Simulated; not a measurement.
# Polymorphs of MgH

Method: DFT PBE, scalar-relativistic, plane waves, PAW. All cells share a 420 eV cutoff and Γ-centred k meshes spaced at most about 0.3 Å⁻¹ (about 0.25 or finer for metals, 2π included). No spin polarisation.

Energies over the elements count from the elements' standard structures at the same level (H₂ as a molecule), with no fitted energy shifts.

All energies are static (0 K, no zero-point motion). The comparison covers the computed candidates alone. The k mesh leaves some 4 meV/atom of noise in the energy of each metallic cell. No dispersion correction is applied, so the spacing and binding between layers, chains or molecules are poorly described (Cmcm), and this can change margins and order among such cells. With hydrogen, zero-point motion can shift formation energies by some tens of meV/atom.

Invented guesses were relaxed alike, and ends that match in structure were merged. ΔE counts from the first row. Coordination counts H atoms around Mg (those within 1.25 times the shortest such distance or 1.15 times the sum of covalent radii). The ends were matched against large subsets of the Crystallography Open Database and the Materials Project, so a missing match doesn't prove that a structure is unreported.

```csv
#,reached from,type and space group,atoms,Å³/atom,coordination,ΔE (meV/atom),gap on mesh (eV),in databases
1,ordered vacancies on the anion sites of fluorite,"cooperite, P4_2/mmc (No. 131)",4,12.7,Mg 4,0,0.00,no match
2,MnP type (Pnma),Pnma (No. 62),8,12.9,Mg 4,7,0.00,no match
3,HfAu type (P4/nmm),P4/nmm (No. 129),4,12.1,Mg 5,91,0.00,no match
4,CaSi type (Cmcm),Cmcm (No. 63),4,13.4,Mg 4,177,0.00,no match
5,random cell,P4/mmm (No. 123),2,14.1,Mg 4,249,0.00,no match
```

The lowest: Space group P4_2/mmc (No. 131), tetragonal, a = 3.358 Å, c = 4.519 Å. Around Mg lie 4 H at 2.02 Å; around H lie 4 Mg at 2.02 Å and 2 H at 2.26 Å. Its energy over the elements is +0.01 eV/atom. The formation energy is too near zero to say whether this cell lies below the elements. An observed structure of this formula, if there is one, may be missing.

```cif
data_structure
_symmetry_space_group_name_H-M 'P4_2/mmc'
_symmetry_Int_Tables_number 131
_cell_length_a 3.3581
_cell_length_b 3.3581
_cell_length_c 4.5189
_cell_angle_alpha 90.000
_cell_angle_beta 90.000
_cell_angle_gamma 90.000
_cell_volume 50.96
loop_
_atom_site_label
_atom_site_type_symbol
_atom_site_symmetry_multiplicity
_atom_site_Wyckoff_symbol
_atom_site_fract_x
_atom_site_fract_y
_atom_site_fract_z
_atom_site_occupancy
Mg1 Mg 2 c 0.00000 0.50000 0.00000 1
H1 H 2 f 0.50000 0.50000 0.25000 1
```

The second: Space group Pnma (No. 62), orthorhombic, a = 6.909 Å, b = 3.114 Å, c = 4.793 Å. Around Mg lie 4 H at 2.04–2.12 Å; H is surrounded by 4 Mg at 2.04–2.12 Å and 2 H at 2.49 Å. Counting H atoms around Mg, the first and the second both have Mg 4. Cells relaxed within their symmetry can be saddle points. Some structure types and database cells were kept out of the candidates from the start, so a known form may be missing.
